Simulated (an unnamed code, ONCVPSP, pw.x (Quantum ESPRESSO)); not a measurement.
## From atom to crystal: ONCV potential for radium

Ra, optimised norm-conserving Vanderbilt (ONCV), made with ONCVPSP 4.0.1.1 (patched build) (PBE, scalar-relativistic). Core [Xe] 4f14 5d10, reference 6s2 6p6 7s2. Waves: 6s+7s: rc 3.25 bohr, ncon 5, nbas 8, qcut 4.9 1/bohr, 2 projectors; 6p: rc 3.00 bohr, ncon 3, nbas 7, qcut 5.3 1/bohr, 2 projectors, debl 3 Ha; d scattering state at 0.03 Ha: rc 2.70 bohr, ncon 5, nbas 8, qcut 4.2 1/bohr, 2 projectors, debl 2.1 Ha. Local part: polynomial inside 2.40 bohr (lpopt 5, dvloc0 6 Ha). Core correction: Teter function, fcfact 3.5, rcfact 1.55.

In the d channel the program set the typed energies aside and used 0.050, 2.150 Ha.

Crystal test: bcc Ra in pw.x 7.5, no spin, 9³ k-points, Fermi–Dirac smearing 0.01 Ry, cutoffs 50/200 Ry. The reference is all-electron LAPW (unnamed code) with the same functional, mesh and smearing; V0 and B0 come from Birch–Murnaghan fits to the pressures at five volumes. Errors are pseudo minus all-electron; Δ is the rms difference of the E(V) curves that follow from these fits, minima aligned, over ±6 % about the mean V0. Mesh and smearing are coarse, so the numbers serve the comparison and aren't converged zero-temperature values; the lattice is a test structure that the element need not adopt.

```
V (Å³/atom)  P all-electron (GPa)  P pseudo (GPa)
     64.820                  0.81            0.95
     66.526                  0.56            0.68
     68.232                  0.34            0.44
     69.938                  0.13            0.22
     71.644                 -0.05            0.02
```

All-electron: a0 = 5.221 Å (V0 = 71.15 Å³/atom), B0 = 7.5 GPa.

Pseudopotential: mean pressure error (GPa): +0.10. The pressure does not cross zero within the volumes sampled, so no fit is given.

Question: At the middle volume, how do free energy and pressure move when the wave cutoff is lowered (ecutrho kept at four times it)?

Answer:

```tsv
cutoff (Ry)	shift of F (meV/atom)	shift of P (GPa)
22	+2.3	-0.06
30	+0.1	+0.00
40	+0.0	-0.00
```

Input at the middle volume:

```
&control
  calculation='scf', prefix='x', pseudo_dir='./', outdir='./tmp', tstress=.true., disk_io='none'
/
&system
  ibrav=0, nat=1, ntyp=1, ecutwfc=50, ecutrho=200, nbnd=12,
  occupations='smearing', smearing='fd', degauss=0.01
/
&electrons
  conv_thr=1e-09, mixing_beta=0.4, electron_maxstep=70
/
ATOMIC_SPECIES
Ra 1.0 Ra.UPF
CELL_PARAMETERS angstrom
  -2.57420247 2.57420247 2.57420247
  2.57420247 -2.57420247 2.57420247
  2.57420247 2.57420247 -2.57420247
ATOMIC_POSITIONS crystal
Ra 0.0000 0.0000 0.0000
K_POINTS automatic
9 9 9 0 0 0
```

```bash
pw.x < Ra.scf.in > Ra.scf.out
```

Lines of the output:

```
Message from routine setup:
     using ibrav=0 with symmetry is DISCOURAGED, use correct ibrav instead
     lattice parameter (alat)  =       8.4256  a.u.
     unit-cell volume          =     460.4524 (a.u.)^3
     number of electrons       =        10.00
     number of Kohn-Sham states=           12
     kinetic-energy cutoff     =      50.0000  Ry
     charge density cutoff     =     200.0000  Ry
     scf convergence threshold =      1.0E-09
     Exchange-correlation= PBE
     number of k points=    35  Fermi-Dirac smearing, width (Ry)=  0.0100
     iteration #  1     ecut=    50.00 Ry     beta= 0.40
     total energy              =     -55.04074877 Ry
     estimated scf accuracy    <       0.00145885 Ry
     iteration #  2     ecut=    50.00 Ry     beta= 0.40
     total energy              =     -55.04084736 Ry
     estimated scf accuracy    <       0.00032832 Ry
     iteration #  3     ecut=    50.00 Ry     beta= 0.40
     total energy              =     -55.04090820 Ry
     estimated scf accuracy    <       0.00002953 Ry
     iteration #  4     ecut=    50.00 Ry     beta= 0.40
     total energy              =     -55.04091079 Ry
     estimated scf accuracy    <       0.00000034 Ry
     iteration #  5     ecut=    50.00 Ry     beta= 0.40
     total energy              =     -55.04091083 Ry
     estimated scf accuracy    <       0.00000003 Ry
     iteration #  6     ecut=    50.00 Ry     beta= 0.40
     total energy              =     -55.04091083 Ry
     estimated scf accuracy    <       0.00000002 Ry
     iteration #  7     ecut=    50.00 Ry     beta= 0.40
     the Fermi energy is     6.1564 ev
!    total energy              =     -55.04091084 Ry
     estimated scf accuracy    <          8.9E-10 Ry
     smearing contrib. (-TS)   =      -0.00510302 Ry
     The total energy is F=E-TS. E is the sum of the following terms:
     one-electron contribution =     -10.43699156 Ry
     hartree contribution      =       7.52161233 Ry
     xc contribution           =     -14.71467998 Ry
     ewald contribution        =     -37.40574861 Ry
     convergence has been achieved in   7 iterations
          total   stress  (Ry/bohr**3)                   (kbar)     P=        4.36
     Message from routine punch:
     Nothing written, as per user request (disk_io='none')
```

The run at the middle volume (35 k-points, 7 iterations) took about 26 s on one core of a shared host (Neoverse-N1, 64 threads, 124 GiB, load 53).
